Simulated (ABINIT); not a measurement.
TiAs:

```
Ti As
1.0
     0.00000    2.88157    2.88157
     2.88157    0.00000    2.88157
     2.88157    2.88157    0.00000
Ti As
1 1
Direct
  0.00000 0.00000 0.00000
  0.75000 0.75000 0.75000
```

The cell was built by a generator and needn't be a form met in nature.

```yaml
Program: ABINIT 10.8.3 (patched build)
Task: relaxation of cell and atoms
Functional: PBEsol
Potentials_or_basis: PseudoDojo NC SR PBEsol v0.4.1 standard
Cutoff: 1143 eV
k_mesh: 6 × 6 × 6
Occupations: fermi-dirac, width 0.05 eV
Spin: no spin polarisation
```

At the start: pressure -2.9 GPa; volume 23.93 Å³/atom.

Problem. Where does the relaxation end?

Solution. Over 4 steps the energy falls by 8.6 meV/atom and the volume is 23.01 Å³/atom (-3.8 %); space group F-43m (No. 216, to 0.05 Å).

Step by step:
```tsv
step	energy change (eV)	largest force (eV/Å)	pressure (GPa)	volume (Å³)
1	0.0000	0.0000	-2.92	47.85
2	-0.0069	0.0000	-2.29	47.43
3	-0.0172	0.0000	0.12	45.95
4	-0.0173	0.0000	0.00	46.02
```

Final structure:
```
CELL_PARAMETERS angstrom
0.00000 2.84434 2.84434
2.84434 0.00000 2.84434
2.84434 2.84434 0.00000
ATOMIC_POSITIONS crystal
Ti 0.00000 0.00000 0.00000
As 0.75000 0.75000 0.75000
```

Cost: the PBEsol cell relaxation behind this (2 atoms in its input) took 4.3 min of wall time on one thread of Arm Neoverse V1. Launch command: `abinit run.abi > log 2>&1`. The host was shared, so the time is rough.
